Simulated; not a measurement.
**Al, dhcp: geometry optimisation**

Level of theory: DFT, r2SCAN, plane waves (500 eV) with PAW, scalar-relativistic. (PAW data from PBE, frozen cores regenerated.)

k-point mesh 13×13×4, Fermi-Dirac smearing 0.1 eV, no spin polarisation. Cell and atoms relax.

Starting structure:

```
CELL_PARAMETERS angstrom
2.86348 0.00000 0.00000
-1.43174 2.47985 0.00000
0.00000 0.00000 9.35213
ATOMIC_POSITIONS crystal
Al 0.00000 0.00000 0.00000
Al 0.00000 0.00000 0.50000
Al 0.33333 0.66667 0.25000
Al 0.66667 0.33333 0.75000
```

Q: The pressure at the start is -3.3 GPa. By how much does the volume change?

A: From 16.60 to 15.97 Å³ per atom, -3.8 %. The final cell has a = 2.823 Å, c = 9.255 Å (c/a = 3.278).

Q: How much energy does the relaxation gain?

A: 6.8 meV per atom.

Run time: the r2SCAN relaxation behind this (4 atoms in its input) needed 39 s of wall time on one thread of Intel Xeon Platinum 8259CL (Skylake/Cascade Lake). The host was shared, and the program was a development build.
